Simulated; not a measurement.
Calculated with an electronic-structure code (gas phase, PBE0-D4/def2-TZVP geometries, no zero-point term in ΔE). CCSD(T)/CBS adds triple-zeta CCSD(T) − MP2 to the extrapolated MP2 energy (def2 sets, frozen cores). Functionals use def2-TZVPP. B3LYP here is the variant with VWN-RPA as its local correlation; programs differ in this. Scalar relativity is left out up to krypton. Each species was taken in one conformer, which may not be the lowest.

Consider the substitution at a C–Zn bond: `CO[CH2][ZnH]` + acetic acid → `COCOC(C)=O` + `[ZnH2]`.

Is it downhill or uphill in electronic energy at CCSD(T)/CBS, and by how much? (Estimate.)

The program gave: Uphill: ΔE = +21.3 kJ/mol.

What do these levels give: B3LYP-D4, B3LYP, HF/def2-TZVPP, CCSD(T)/def2-TZVPP, MP2/def2-QZVPP, SCS-MP2/def2-QZVPP? (Best estimate.)

Computed: B3LYP-D4 14.9, B3LYP 22.0, HF/def2-TZVPP 3.8, CCSD(T)/def2-TZVPP 15.4, MP2/def2-QZVPP 27.3, SCS-MP2/def2-QZVPP 22.9 kJ/mol.

Largest T1 diagnostic among the species: 0.016.

In def2-TZVPP, CCSD(T) changes the Hartree–Fock value by +11.6 kJ/mol (the triples alone add −0.8 kJ/mol) and MP2 by +19.9 kJ/mol. The D4 term adds −7.1 kJ/mol with B3LYP and −4.3 kJ/mol with PBE0; it sums over pairs of atoms, weighted by their polarisabilities, and B3LYP, whose exchange is more repulsive, gets the larger term. From PBE to PBE0 (25 % exact exchange), in def2-TZVPP and without D4, ΔE moves by −3.4 kJ/mol.

Wall times of runs on species here (3 to 15 atoms): PBE0-D4/def2-TZVPP single point (4 runs), 0.75 to 4.8 s each on 2 to 4 threads, plus one NVIDIA H100 GPU for one of the runs; PBE0-D4/def2-TZVP vibrational analysis (3 runs), 9 to 98 s each on 2 to 4 threads. They ran on AMD EPYC 7R13 or Arm Neoverse V2 (where recorded). Some hosts and some GPUs were shared with other jobs. The program was a development build.
